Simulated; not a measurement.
**Kick test of a cell of LuP**

The structure comes from a generated guess, relaxed at this level; another structure or a mixture of phases may lie lower.

These are results of DFT PBE, scalar-relativistic, plane waves, PAW, not measurements. Settings: cutoff 420 eV, Γ-centred mesh 18×18×18 on the computed 2-atom cell, Gaussian smearing of 0.10 eV; no spin polarisation.

The cell below (2 atoms, space group Fm-3m (No. 225)) is relaxed within its symmetry.

```
Lu P
1.0
     0.00000    2.76267    2.76267
     2.76267    0.00000    2.76267
     2.76267    2.76267    0.00000
Lu P
1 1
Direct
  0.00000 0.00000 0.00000
  0.50000 0.50000 0.50000
```

For the test a repeat of it with 4 atoms (edges 3.91, 3.91, 6.77 Å) was strained at random (σ = 1.5 % a component), the atoms were moved at random (σ = 0.10 Å), and all was relaxed again on a coarse 6×6×6 mesh (in the run’s order of axes) with 0.20 eV smearing, with no symmetry imposed.

Question: Is the structure stable against such a distortion?

Answer: It returns, within 1 meV/atom of the unmoved cell on that mesh and with the same symmetry when read at 0.1 Å. No instability shows in this cell; modes of other wave vectors, which need another repeat, aren't tested.

Wall-clock times, where recorded: PBE single point (4 atoms), 13 s; PBE cell relaxation (2 atoms), 79 s. They ran on one thread of Arm Neoverse N1. Launch command: `dft run input.yaml --threads 1 --pin off --max-ram 2560MiB --backend cpu --events-out ev --progress --plain --runs-dir out`. This isn't a like-for-like benchmark. The hosts were shared with other jobs. The program was a development build.
